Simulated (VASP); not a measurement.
**Mg2Si: work function with PBE**

Mg2Si, a slab with vacuum:

```xyz
6
Lattice="4.4968 0.0000 0.0000 -2.2484 3.8943 0.0000 0.0000 0.0000 19.5073" Properties=species:S:1:pos:R:3 pbc="T T T"
Mg   -2.2484    3.8943    7.2005
Mg    0.0000    2.5962    8.8808
Mg    2.2484    1.2981   10.6265
Mg    0.0000    0.0000   12.3069
Si    2.2484    1.2981    7.8499
Si    0.0000    2.5962   11.6574
```

The cell was built by a generator and needn't be a form met in nature.

| Item | Value |
| --- | --- |
| Program | VASP 6.6.1 |
| Task | work function |
| Functional | PBE |
| Potentials or basis | VASP PAW PBE potentials, release 64 (Mg, Si) |
| Cutoff | 520 eV |
| k mesh | 7 × 7 × 1 |
| Occupations | gaussian, width 0.03 eV |
| Spin | no spin polarisation |
| Dipole correction | yes |
| Further INCAR settings | ALGO = Fast; EDIFF = 1e-07 |

```yaml
Largest_force: 0.010 eV/Å
Band_gap_on_the_k_mesh: 0.80 eV, indirect (least direct gap 1.29 eV)
Ionisation_potential_of_the_upper_face: 3.44 eV
```

Forces in eV/Å, atoms in the order of the input:
```
Mg   0.000  0.000 -0.004
Mg   0.000  0.000 -0.010
Mg   0.000  0.000  0.010
Mg   0.000  0.000  0.004
Si   0.000  0.000  0.001
Si   0.000  0.000 -0.001
```

Levels at points of the mesh, in eV from the valence-band top:
```
           k point  band 5  band 6  band 7  band 8  band 9  band 10  band 11  band 12
(0.00, 0.00, 0.00)   -0.32   -0.32    0.00    0.00    1.29     1.89     2.78     2.83
```

Run time: 48 s on 2 MPI ranks on Intel(R) Xeon(R) Platinum 8375C CPU @ 2.90GHz (Ice Lake), on a shared host, peak memory 0.44 GiB a rank.

PBE gaps usually lie below the measured ones, often by a third to a half.
